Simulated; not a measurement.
# BaO: the cost of one run

Program: an electronic-structure code. Level of theory: DFT r²SCAN, with the methods named in each step. These are calculated values, not measurements.

1 further run of the same task is left out (set aside as unsound or not needed).

### Step 1. Starting point

It takes space group Fm-3m (No. 225, cubic). Conventional cell: a = 5.581 Å, b = 5.581 Å, c = 5.581 Å, α = 90.00°, β = 90.00°, γ = 90.00°. Ba (site symmetry m-3m) is surrounded by 6 O at 2.79 Å. O (site symmetry m-3m) is surrounded by 6 Ba at 2.79 Å.

As a file:

```cif
data_structure
_symmetry_space_group_name_H-M 'Fm-3m'
_symmetry_Int_Tables_number 225
_cell_length_a 5.5808
_cell_length_b 5.5808
_cell_length_c 5.5808
_cell_angle_alpha 90.000
_cell_angle_beta 90.000
_cell_angle_gamma 90.000
_cell_volume 173.81
loop_
_atom_site_label
_atom_site_type_symbol
_atom_site_symmetry_multiplicity
_atom_site_Wyckoff_symbol
_atom_site_fract_x
_atom_site_fract_y
_atom_site_fract_z
_atom_site_occupancy
Ba1 Ba 4 a 0.00000 0.00000 0.00000 1
O1 O 4 b 0.50000 0.00000 0.00000 1
```

The file gives the conventional cell by its symmetry; the runs use the cell typed in the input.

Atoms are numbered in the order of the input: Ba1, O2.

### Step 2. The bond as given, LAPW

File input.yaml:

```yaml
crystal:
  lattice:
    - [0.0, 2.7903917095, 2.7903917095]
    - [2.7903917095, 0.0, 2.7903917095]
    - [2.7903917095, 2.7903917095, 0.0]
  atoms:
    - { symbol: Ba, position: [0.0, 0.0, 0.0] }
    - { symbol: O, position: [0.5, 0.5, 0.5] }
kpoints:
  mp_grid: { grid: [7, 7, 7] }
scf:
  occupations: { method: fermi_dirac, width: 0.03 }
hamiltonian:
  xc: r2scan
  pseudopotentials: { kind: all_electron, lapw: { basis_error: 0.001 } }
output:
  forces: true
  stress: true
  eigenvalues: true
  populations: true
```

Started as:

```
$ dft run input.yaml --threads 1 --pin off --max-ram 2048MiB --backend cpu --events-out ev --progress --plain --runs-dir out
```

What time and memory should one allow on 1 thread of Arm Neoverse V1, shared host?

About 6.5 s, with a peak of 0.3 GiB.
